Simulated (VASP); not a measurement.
# Settings for MnS: magnetic anisotropy

MnS, P6_3mc (no. 186), 4 atoms in the cell. LDA, spin-orbit coupling, magnetic anisotropy; PAW potentials Mn_pv, S (LDA set). VASP 6.6.1.

Wanted: anisotropy within 0.03 meV per magnetic atom.

U: none; Moments started: parallel.

POSCAR:
```
MnS
1.0
    3.9535769233      0.0000000000      0.0000000000
   -1.9767884617      3.4238980514      0.0000000000
    0.0000000000      0.0000000000      6.3425288600
Mn S
2 2
Direct
    0.6666666667      0.3333333333      0.4988446700
    0.3333333333      0.6666666667      0.9988446700
    0.3333333333      0.6666666667      0.6261543000
    0.6666666667      0.3333333333      0.1261543000
```

The series start from Method: self-consistent; Symmetry (ISYM): -1; SCF threshold (eV): 1e-7; Cutoff (eV): 430; k-point spacing (1/Å): 0.38; Smearing width (eV): 0.05. Each series keeps the choices made before it, and each single choice may use up half of a tolerance. Times cover all steps of a run.

## Method

| Method | Anisotropy, largest deviation (meV per magnetic atom) | Time (s) |
|---|---|---|
| self-consistent | 0.000 | 196 |
| fixed density | 0.011 | 130 |

## Symmetry (ISYM)

| Symmetry (ISYM) | Anisotropy, largest deviation (meV per magnetic atom) | Time (s) |
|---|---|---|
| -1 | 0.000 | 130 |
| 2 | 0.001 | 56 |

## SCF threshold (eV)

| SCF threshold (eV) | Anisotropy, largest deviation (meV per magnetic atom) |
|---|---|
| 1e-5 | 0.001 |
| 1e-6 | 0.000 |
| 1e-7 | 0.000 |
| 1e-8 (reference) | 0.000 |

## Cutoff (eV)

| Cutoff (eV) | Anisotropy, largest deviation (meV per magnetic atom) |
|---|---|
| 300 | 0.004 |
| 360 | 0.002 |
| 430 | 0.000 |
| 520 | 0.000 |
| 600 (reference) | 0.000 |

## k-point spacing (1/Å)

| k-point spacing (1/Å) | Anisotropy, largest deviation (meV per magnetic atom) | Time (s) |
|---|---|---|
| 0.5 | 0.071 | 13 |
| 0.38 | 0.005 | 21 |
| 0.28 | 0.024 | 48 |
| 0.21 (reference) | 0.000 | 92 |

## Smearing width (eV)

| Smearing width (eV) | Anisotropy, largest deviation (meV per magnetic atom) | Time (s) |
|---|---|---|
| 0.2 | 0.010 | 92 |
| 0.1 | 0.001 | 94 |
| 0.05 | 0.003 | 92 |
| 0.02 (reference) | 0.000 | 95 |

These runs use the 9 × 9 × 5 mesh, and narrower widths need denser meshes.

## Question

The rows run from the loosest to the tightest (no order: method, symmetry). For each series: choose the loosest value from which every tighter one stays within half of the tolerance; where there is no order, keep the first row unless others stay within half of the tolerance and take at least 30 % less time, and then take the fastest.

## Answer

- Method: fixed density
- Symmetry (ISYM): 2
- SCF threshold (eV): 1e-5
- Cutoff (eV): 300
- k-point spacing (1/Å): 0.21, the tightest run, since the next looser one is off by more than half of the tolerance (convergence isn't shown beyond it)
- Smearing width (eV): 0.2

## All choices together

| Input | Anisotropy, largest deviation (meV per magnetic atom) | Time (s) |
|---|---|---|
| settings of an ordinary ground state (naive) | 0.053 | 38 |
| chosen settings | 0.011 | 92 |
| reference settings throughout | 0.000 | 1583 |

The chosen settings stay within the tolerance of the reference run, but the reference itself isn't shown to be converged in: k-point spacing (1/Å).

Values of the reference run: Anisotropy: 0, -0.0855 meV per magnetic atom, against the first axis.

## The input

INCAR.step1:
```
SYSTEM = MnS
ALGO     = Normal         ! electronic algorithm
EDIFF    = 1E-5           ! SCF threshold, eV
ENCUT    = 300            ! plane-wave cutoff, eV
GGA      = CA             ! functional
GGA_COMPAT= .FALSE.      
ISMEAR   = 0              ! smearing method
ISPIN    = 2              ! spin polarisation
ISYM     = 2            
LASPH    = .TRUE.         ! aspherical terms in the spheres
LCHARG   = .TRUE.         ! write CHGCAR
LMAXMIX  = 4              ! l up to which the mixer works
LORBIT   = 11             ! projections on sites
LREAL    = .FALSE.        ! projectors in reciprocal space
LWAVE    = .FALSE.        ! write WAVECAR
MAGMOM   = 5 5 0 0        ! initial moments
NBANDS   = 29             ! bands
NELM     = 200            ! most SCF steps
PREC     = Accurate       ! precision mode
SIGMA    = 0.2            ! smearing width, eV
VOSKOWN  = 1             
```

INCAR.step2, as INCAR.step1 but for:
```
- ISPIN = 2
- LCHARG = .TRUE.
- MAGMOM = 5 5 0 0
- NBANDS = 29
+ ICHARG = 11
+ LCHARG = .FALSE.
+ LORBMOM = .TRUE.
+ LSORBIT = .TRUE.
+ MAGMOM = 0 0 5 0 0 5 0 0 0 0 0 0
+ NBANDS = 58
+ SAXIS = 0 0 1
```

INCAR.step3, as INCAR.step2 but for:
```
- SAXIS = 0 0 1
+ SAXIS = 1 0 0
```

KPOINTS:
```
Automatic mesh
0
Gamma
  9 9 5
  0 0 0
```

Commands (each step's output is kept before the next begins):
```
cat potpaw_LDA.64/Mn_pv/POTCAR potpaw_LDA.64/S/POTCAR > POTCAR
cp INCAR.step1 INCAR
mpirun -np 4 vasp_std > vasp.out
cp INCAR.step2 INCAR
mpirun -np 4 vasp_ncl > vasp.out
cp INCAR.step3 INCAR
mpirun -np 4 vasp_ncl > vasp.out
```

Limits: Only parallel moments were run, and another order may be the real one; the dipole interaction of the moments (shape anisotropy) isn't included.

The chosen input took VASP 6.6.1 92 s on 4 cores (Intel Xeon 6975P-C (Granite Rapids)), a shared host.

## An input that fails: too few bands

VASP's message: The number of bands is not sufficient to hold all electrons. I am sorry, but this calculation does not make sense. If you want to calculate only selected states, you need to set either EFERMI or EREF. EREF specifies around which energy states are supposed to be calculated. I found NBANDS = 24, NELECT = ….

Directions run: 2 becomes 0.

Changes against the starting input:
```
(step 2)
- NELM = 200
- NBANDS = 58
+ NELM = 60
+ NBANDS = 23
```
